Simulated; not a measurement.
**6 guesses for TaSi₂ and where they end**

Theory: DFT PBE, scalar-relativistic, plane waves, PAW. Settings: cutoff 420 eV, Γ-centred meshes spaced at most about 0.3 Å⁻¹, and about 0.25 Å⁻¹ or finer for metals (2π included), Gaussian smearing. No spin polarisation in the final relaxations.

Each guess was relaxed in cell and atoms at zero pressure, within the symmetry of its start. These are static total energies at zero pressure. Coordination counts Si atoms around Ta (those within 1.25 times the shortest such distance or 1.15 times the sum of covalent radii; a plus sign parts nearer from farther groups).

```csv
guess,made from,start group,V start (Å³/atom),end group,V end (Å³/atom),coordination at the end,gap on mesh (eV),E over the lowest end (meV/atom)
1,random cell,R3m,17.2,R-3m,16.3,Ta 8,0,0
2,MnI2 type,P-3m1,15.5,P-3m1 (cadmium iodide),15.5,Ta 6,0,140
3,random cell,P6/mmm,15.6,P6/mmm,14.9,Ta 12,0,180
4,random cell,P-6m2,17.9,P-6m2,16.4,Ta 6,0,139
5,Rb2Te type,Fm-3m,20.5,Fm-3m (fluorite),18.5,Ta 8,0,589
6,Gd2In type,P6_3/mmc,16.7,?,?,?,?,?
```

Guess 6 as it starts:

Space group P6_3/mmc (No. 194). a = 4.528 Å, b = 4.528 Å, c = 5.651 Å, α = 90.00°, β = 90.00°, γ = 120.00°
```
atom  site  symmetry       x       y       z
  Ta    2c      -6m2  0.3333  0.6667  0.2500
  Si    2d      -6m2  0.3333  0.6667  0.7500
  Si    2a      -3m.  0.0000  0.0000  0.0000
```

**Question.** Predict the end of this guess and its energy over the lowest end.

**Answer.** It ends in the Ni2In type, space group P6_3/mmc (No. 194), with a = 4.591 Å, c = 5.048 Å, 15.4 Å³/atom and no gap. It lies 287 meV/atom over the lowest end, above guess 3 and below guess 5. Counting Si atoms around Ta, this end has Ta 5+6 and the lowest (guess 1) has Ta 8. This end holds Si–Si chains (shortest 2.52 Å); the lowest (guess 1) holds Si–Si nets (shortest 2.38 Å).

```
Ta Si
1.0
     4.59143    0.00000    0.00000
    -2.29571    3.97629    0.00000
     0.00000    0.00000    5.04820
Ta Si
2 4
Cartesian
  0.0000 2.6509 1.2621
  2.2957 1.3254 3.7862
  0.0000 2.6509 3.7862
  2.2957 1.3254 1.2621
  0.0000 0.0000 0.0000
  0.0000 0.0000 2.5241
```

Formation energies are uncorrected and refer to the elements' standard structures at the same level.

**Question.** Is the lowest end bound against the elements?

**Answer.** Yes: its formation energy is −0.16 eV/atom. It lies below the elements, which doesn't yet make it stable against other compounds or structures.

For metals, differences of a few meV/atom aren't resolved. These runs have no spin–orbit coupling, which can matter for Ta. A magnetic state wasn't ruled out in cells without spin, among them R-3m, P-6m2, P-3m1, P6/mmm, Fm-3m. Cells relaxed within their symmetry can be saddle points; a later kick test found a lower structure for TaSi2 P-6m2. The part of the Crystallography Open Database at hand lists TaSi2 in space groups No. 180, 181; no cell shown has one of them. Some structure types and database cells were kept out of the candidates from the start, so a known form may be missing.

Guess 6 relaxes mainly by contracting along c, which shortens the contacts along that axis: Si–Si within the chains and Ta–Si between the alternating Ta and Si of the other columns. Only half of the silicon belongs to the chains, and their 2.52 Å spacing is long for a Si–Si single bond, whereas the 2.38 Å in the nets of guess 1 is close to one. Better Si–Si bonding, alongside Ta d–Si p bonding, probably accounts for much of the 287 meV/atom between them. Coordination number alone doesn't set the order, since Ta 8 occurs in both the lowest end and the highest, fluorite, where silicon has no short Si–Si bonds.

The energy gap also exceeds the binding of the lowest end, so the Ni2In-type end is unbound against the elements. Even the −0.16 eV/atom of guess 1 is weak for tantalum disilicide, a strongly bound compound known in the hexagonal CrSi2 type. The likely cause is the limited set of starting structures, so guess 1 shouldn't be read as the ground state.

Cost: 6 of the runs behind this (PBE cell relaxation; inputs of 3 to 6 atoms) needed 17 s to 2.3 min of wall time each (median 74 s), on one thread of Arm Neoverse V2. Launch command: `dft run input.yaml --threads 1 --pin off --max-ram 2560MiB --backend cpu --events-out ev --progress --plain --runs-dir out`. The hosts were shared, and the program was a development build.
